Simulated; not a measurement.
AlGa2P3, ordered on the zincblende lattice (I-4m2) with 6 atoms a cell was put through the program (plane waves). The cell was relaxed beforehand with r2SCAN.

Structure:
```
CELL_PARAMETERS angstrom
-1.93118 1.93118 8.18776
1.93118 -1.93118 8.18776
1.93118 1.93118 -8.18776
ATOMIC_POSITIONS crystal
Al 0.00000 0.00000 0.00000
P 0.41657 0.91657 0.50000
Ga 0.33310 0.33310 0.00000
P 0.75000 0.25000 0.50000
Ga 0.66690 0.66690 0.00000
P 0.08343 0.58343 0.50000
```

What the program printed (shortened):
```
scf.n_extra_bands = 5 over 22 filled bands (N_el = 44.0): the run solves 27 bands
Functional definition: PBE
Crystal: 6 atoms, lattice volume = 122.144 Å³
Basis set: ecut = 420 eV, 2431 PW (Γ), FFT grids on a1+a3, a2+a3, a3
Symmetry: 8 space group operations
Space group: I-4m2 (ITA 119)
k-points: 102 of 1000 (time reversal used)
preconditioner: auto → Resta (q_TF=auto, 2.301 Å⁻¹)  ε∞=4.1  [insulator: Δε(μ)=1.612 eV  σ=0.020 eV  ℏωp=22.3 eV]
Free energy (F): -10373.530637 eV
Fermi energy:    7.164688 eV
--- Per-component energies (eV) ---
  E_band       = -124.131735
  E_kinetic    = 466.164814
  E_local      = -5067.707529
  E_nonlocal   = 962.461554
  E_hartree    = 2346.282257
  E_xc         = -362.942612
  E_vxc        = -327.913818
  E_paw        = -6153.865775
  E_vpaw       = -849.698083
  E_ewald      = -2563.923129
--- Forces (eV/Å), atoms counted from 1 ---
  atom   1  Al      0.00000      0.00000      0.00000
  atom   2  P       0.00000      0.00000      0.07082
  atom   3  Ga      0.00000      0.00000      0.00827
  atom   4  P       0.00000      0.00000      0.00000
  atom   5  Ga      0.00000      0.00000    -0.00827
  atom   6  P       0.00000      0.00000    -0.07082
--- Stress (GPa, compression-positive) ---
        2.100214       0.000000       0.000000
        0.000000       2.100214       0.000000
        0.000000       0.000000       2.105262
  P = ⅓ Tr σ = 2.1019 GPa (21.019 kbar)
--- Band table (eV; the first three rows and the last of 102) ---
  k-point 0: bands = […, 4.2335, 4.3771, 4.3771, 6.3331, 6.3545, 6.3545, 8.1512, 8.2200, 8.7699, 9.3317, …]
  k-point 1: bands = […, 3.8996, 4.2872, 4.4212, 5.3710, 5.9425, 5.9555, 8.9022, 9.0856, 9.5463, 9.8963, …]
  k-point 2: bands = […, 3.0885, 3.7898, 4.5185, 4.5986, 5.1819, 5.1898, 9.0984, 10.1101, 10.2923, 10.8452, …]
  k-point 101: bands = […, 4.0571, 4.5492, 5.3375, 5.3375, 5.5573, 5.5573, 7.9886, 8.3426, 9.2640, 9.5111, …]
```

**Question.** What input produced it? Give the YAML, leaving the band path aside.

**Answer.**
```yaml
crystal:
  # lattice and atoms as above
kpoints:
  mp_grid: { grid: [10, 10, 10] }
hamiltonian:
  xc: pbe
scf:
  occupations: { method: fermi_dirac, width: 0.02 }
  n_extra_bands: 5
output:
  forces: true
  stress: true
  eigenvalues: true
```
A single point prints forces and stress when the output block asks for them. Keys that aren't typed take their defaults; thresholds and the kind of smearing can't be read off these lines.

Run as `dft run input.yaml --threads 4 --pin off --max-ram 6451MiB --backend cpu --events-out ev --progress --plain --runs-dir out`. It took 14 s on 4 threads of Arm Neoverse V2, on a shared host, load about 0.8 per core; peak host memory 0.56 GiB.

Note: simulated data, non-magnetic, for a generated structure that need not be the stable one.
